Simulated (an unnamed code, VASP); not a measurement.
## One calculation of Mn, two programs

Contents of INCAR:

```
PREC = Accurate
ENCUT = 600
EDIFF = 1E-6
ISMEAR = 0
SIGMA = 0.1
LREAL = F
LASPH = T
NELM = 100
ALGO = Normal
ISIF = 3
LWAVE = F
LCHARG = F
GGA = PE
IBRION = 2
NSW = 90
EDIFFG = -0.04
```

File KPOINTS:

```
Automatic mesh
0
Gamma
  9 9 2
```

The input POSCAR:

```
Mn
1.0
    2.8781165258      0.0000000000      0.0000000000
   -1.4390582629      2.4925220263      0.0000000000
    0.0000000000      0.0000000000      7.9119111830
Mn
4
Direct
    0.0000000000      0.0000000000      0.0000000000
    0.0000000000      0.0000000000      0.5000000000
    0.3333333333      0.6666666667      0.0050000000
    0.6666666667      0.3333333333      0.5050000000
```

Input for the unnamed code:

```yaml
crystal:
  lattice:
    - [2.8781165258, 0.0, 0.0]
    - [-1.4390582629, 2.4925220263, 0.0]
    - [0.0, 0.0, 7.911911183]
  atoms:
    - { symbol: Mn, position: [0.0, 0.0, 0.0] }
    - { symbol: Mn, position: [0.0, 0.0, 0.5] }
    - { symbol: Mn, position: [0.3333333333, 0.6666666667, 0.005] }
    - { symbol: Mn, position: [0.6666666667, 0.3333333333, 0.505] }
basis:
  ecutwfc: 420
kpoints:
  mp_grid: { grid: [9, 9, 2] }
hamiltonian:
  xc: pbe
scf:
  occupations: { method: gaussian, width: 0.1 }
  lower_state_search: "off"
output:
  forces: true
  stress: true
  eigenvalues: true
relax:
  adjacent_minimum: "off"
  f_tol: 0.04
  max_steps: 70
  cell: { stress_tol: 0.4 }
```

Alike in both runs: task relaxation of cell and atoms; functional PBE; k mesh 9 × 9 × 2; occupations gaussian, width 0.1 eV; no spin polarisation.

|  | VASP | unnamed code |
| --- | --- | --- |
| version | VASP 6.6.1 | unnamed code |
| potentials or method | VASP PAW PBE potentials, release 64 (Mn_pv) | scalar-relativistic, plane waves, PAW |
| plane-wave cutoff (eV) | 600 | 420 |
| valence electrons in the cell | 52 | 60 |

|  | VASP | unnamed code | unnamed code less VASP |
| --- | --- | --- | --- |
| gap on the k mesh at the Fermi level, each at its own relaxed structure (eV) | none | none | - |
| relaxed volume (Å³/atom) | 12.36 | 10.73 | -1.633 |
| relaxed cell length with the largest relative difference (Å) | 4.583 | 8.007 | +3.4246 |
| energy change over the relaxation (meV/atom) | -5361 | -5211 | +150.1 |

A gap of «none» marks a metal or a gap that the smearing closes. One of these differences is far larger than is usual between the two programs; its cause wasn't traced. The two sets of potentials don't hold the same shells in valence.

Caveats: the k mesh is coarse (spacing up to 0.40 Å⁻¹), so the values aren't converged; the run has no spin polarisation. Spin polarisation is off, so any magnetic state and its effect on volume and gap are missing.
